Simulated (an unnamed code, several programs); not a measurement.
Cd2SO, ordered on the rocksalt lattice (R-3m) with 4 atoms a cell, relaxed with r2SCAN in the unnamed code (plane waves, PAW): it is trigonal, R-3m (No. 166); conventional cell a = 3.604 Å, c = 17.535 Å, 16.44 Å³ an atom. Around O lie 6 Cd at 2.44 Å; around S lie 6 Cd at 2.66 Å; around Cd lie 3 O at 2.44 Å and 3 S at 2.66 Å. The cell was then scaled with its shape and fractional coordinates held, which makes it stiffer than a relaxed compression. These are computed values for a spin-unpolarised cell that may be hypothetical; none is a measurement.

```csv
V (Å³/atom),E (meV/atom)
15.452,22.10
15.945,5.17
16.439,0.00
17.425,17.89
```

Question: Pass a cubic E = c₀ + c₁u + c₂u² + c₃u³, with u = V − 16.315 Å³, through these points.

Answer: c₀ = 0.29, c₁ = -4.925, c₂ = 21.459, c₃ = -2.4627 (meV and Å³).

Question: Where is the minimum, and what bulk modulus follows?

Answer: dE/du = 0 at u = +0.117, so V₀ = 16.43 Å³. B = V₀ d²E/dV² = 16.43 × (2c₂ + 6c₃u) = 16.43 × 41.187 = 677 meV/Å³, and 1 meV/Å³ is 0.16022 GPa: 108 GPa. A third-order Birch-Murnaghan fit to all five points gives 16.43 Å³ and 107 GPa.

Question: Predict the energy and the pressure at the withheld volume, 16.932 Å³.

Answer: With u = +0.617: E ≈ 4.84 meV and P = −dE/dV ≈ -3.00 GPa. The run gives 4.76 meV and, from its stress, -2.98 GPa.

Cost: 5 of the runs behind this (r2SCAN single point; inputs of 4 atoms) needed 8.8 to 9.6 s of wall time each (median 9.3 s), on 2 threads of Arm Neoverse V1. Launch command: `dft run input.yaml --threads 2 --pin off --max-ram 2764MiB --backend cpu --events-out ev --progress --plain --runs-dir out`. The hosts were shared with other jobs. The unnamed code was a development build.
